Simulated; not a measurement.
## What strain does to CaI2 (CdI2 type)

CaI2 (CdI2 type), relaxed with r2SCAN+rVV10 in a plane-wave code. It is trigonal, P-3m1 (No. 164); conventional cell a = 4.468 Å, c = 6.973 Å, 40.19 Å³ an atom. Around Ca lie 6 I at 3.13 Å; around I lie 3 Ca at 3.13 Å.

The axes x, y and z are those of this cell:
```
CELL_PARAMETERS angstrom
4.46800 0.00000 0.00000
-2.23400 3.86940 0.00000
0.00000 0.00000 6.97318
ATOMIC_POSITIONS crystal
Ca 0.00000 0.00000 0.00000
I 0.33333 0.66667 0.25409
I 0.66667 0.33333 0.74591
```

Unstrained: PBE gives an indirect gap of 3.474 eV, from Γ to M; the least direct gap is 4.195 eV at Γ. The r2SCAN gap is indirect, 3.943 eV (Γ to M), below the direct gap of 4.714 eV at k = (0, 1/3, 1/4). HSE06 gives an indirect gap of 4.553 eV, from Γ to M; the least direct gap is 5.207 eV at Γ. Meshes: PBE 6×6×4, r2SCAN 6×6×4, HSE06 6×6×4. Strains are changes of length per length. After each strain the atoms were relaxed again with r2SCAN+rVV10 in this cell and within any symmetry left, so distortions that break it or need a larger cell weren't tested; points keep the names that they have in the unstrained zone. The values are computed, spin-unpolarised, and not measurements.

Changes of the least gap in eV (an overlap counts as a negative gap):
```tsv
strain	volume change (%)	space group	PBE	r2SCAN	HSE06
epitaxial -0.96 % in the xy plane, free normal strain +0.77 %	-1.2	P-3m1	+0.012	+0.013	+0.012
uniaxial +5.37 % along z	+5.4	P-3m1	+0.230	+0.244	+0.261
```

Epitaxial -0.96 % in the xy plane, free normal strain +0.77 %. HSE06: the gap goes from 4.553 to 4.566 eV (+0.012 eV); with r2SCAN the top three valence levels at Γ, grouped 1+2 from the top over 237 meV, become 1+2 over 159 meV. Stress change with PBE, compression positive: xx +0.35, yy +0.35, zz +0.02 GPa.

Uniaxial +5.37 % along z, other directions held. HSE06: the gap goes from 4.553 to 4.814 eV (+0.261 eV); with r2SCAN the top three valence levels at Γ, grouped 1+2 from the top over 237 meV, become 1+2 over 45 meV. Stress change with PBE, compression positive: xx -0.30, yy -0.30, zz -0.68 GPa.

Spin-orbit coupling is left out, which matters wherever the heavy atoms make up the band edges.

Coordinates of k points refer to the reciprocal vectors of the primitive cell of the runs.

The meshes of the hybrids are coarse, so their gaps aren't converged to the digits shown.

The splittings at Γ are without spin-orbit coupling, which is tenths of an eV in such compounds, regroups them and changes the shifts of the gap.

Wall-clock times with 3 atoms in the input: PBE single point (3 runs), 1.6 to 1.8 s each; r2SCAN single point (3 runs), 3.6 to 3.8 s each; HSE06 single point (3 runs), 87 s to 1.7 min each. They ran on 4 threads of Arm Neoverse V2 (where recorded). This isn't a like-for-like benchmark. Some hosts were shared with other jobs. The program was a development build.
